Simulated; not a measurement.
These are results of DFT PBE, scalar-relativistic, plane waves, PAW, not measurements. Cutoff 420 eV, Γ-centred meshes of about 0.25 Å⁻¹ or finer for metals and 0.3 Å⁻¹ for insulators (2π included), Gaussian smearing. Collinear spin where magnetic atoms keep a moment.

Temperature and zero-point effects are left out.

Compare these two cells of WCl5, each relaxed at this level.

A. (ferromagnetic moments up to 0.5 μB)

```cif
data_structure
_symmetry_space_group_name_H-M 'I4/m'
_symmetry_Int_Tables_number 87
_cell_length_a 9.1858
_cell_length_b 9.1858
_cell_length_c 4.8266
_cell_angle_alpha 90.000
_cell_angle_beta 90.000
_cell_angle_gamma 90.000
_cell_volume 407.26
loop_
_atom_site_label
_atom_site_type_symbol
_atom_site_symmetry_multiplicity
_atom_site_Wyckoff_symbol
_atom_site_fract_x
_atom_site_fract_y
_atom_site_fract_z
_atom_site_occupancy
W1 W 2 a 0.00000 0.00000 0.00000 1
Cl1 Cl 8 h 0.94474 0.24497 0.00000 1
Cl2 Cl 2 b 0.00000 0.00000 0.50000 1
```

B. (ferromagnetic moments up to 0.5 μB)

```cif
data_structure
_symmetry_space_group_name_H-M 'P6_3/mmc'
_symmetry_Int_Tables_number 194
_cell_length_a 7.9071
_cell_length_b 7.9071
_cell_length_c 8.5104
_cell_angle_alpha 90.000
_cell_angle_beta 90.000
_cell_angle_gamma 120.000
_cell_volume 460.80
loop_
_atom_site_label
_atom_site_type_symbol
_atom_site_symmetry_multiplicity
_atom_site_Wyckoff_symbol
_atom_site_fract_x
_atom_site_fract_y
_atom_site_fract_z
_atom_site_occupancy
W1 W 2 c 0.33333 0.66667 0.25000 1
Cl1 Cl 6 h 0.66081 0.83040 0.25000 1
Cl2 Cl 4 f 0.33333 0.66667 0.52274 1
```

Problem. Which is lower in energy, and by how much?

Solution. B is lower, by 72 meV/atom. A has space group I4/m (No. 87), 33.9 Å³/atom and no gap on its mesh; B has space group P6_3/mmc (No. 194), 38.4 Å³/atom and no gap. Counting Cl atoms around W (those within 1.25 times the shortest such distance or 1.15 times the sum of covalent radii), A has W 6 and B has W 5. In A, W has 6 Cl at 2.31–2.41 Å; around Cl on a site of symmetry m lies 1 W at 2.31 Å; Cl on a site of symmetry 4/m is surrounded by 2 W at 2.41 Å. In B, around W lie 5 Cl at 2.24–2.32 Å; Cl on a site of symmetry mm2 is surrounded by 1 W at 2.24 Å; around Cl on a site of symmetry 3m lies 1 W at 2.32 Å. Both come from trial cells of a structure search, whose lowest cell (P-1, 33.7 Å³/atom) lies 33 meV/atom below the lower of the two.

Weakly bound directions are ill-defined at this level, which has no dispersion term (I4/m, P6_3/mmc), and this can change margins and order among such cells. These runs have no spin–orbit coupling, which can matter for W. The magnetic state reached may not be the lowest. Cells relaxed within their symmetry can be saddle points. Some structure types and database cells were kept out of the candidates from the start, so a known form may be missing.

Cost: 3 of the runs behind this (PBE cell relaxation; inputs of 6 to 12 atoms) needed 2.5 to 11 min of wall time each, on 1 to 4 threads of Intel Xeon at 2.7 GHz. Launch command of the longest: `dft run input.yaml --threads 1 --pin off --max-ram 2560MiB --backend cpu --events-out ev --progress --plain --runs-dir out`. The hosts were shared with other jobs. The program was a development build.
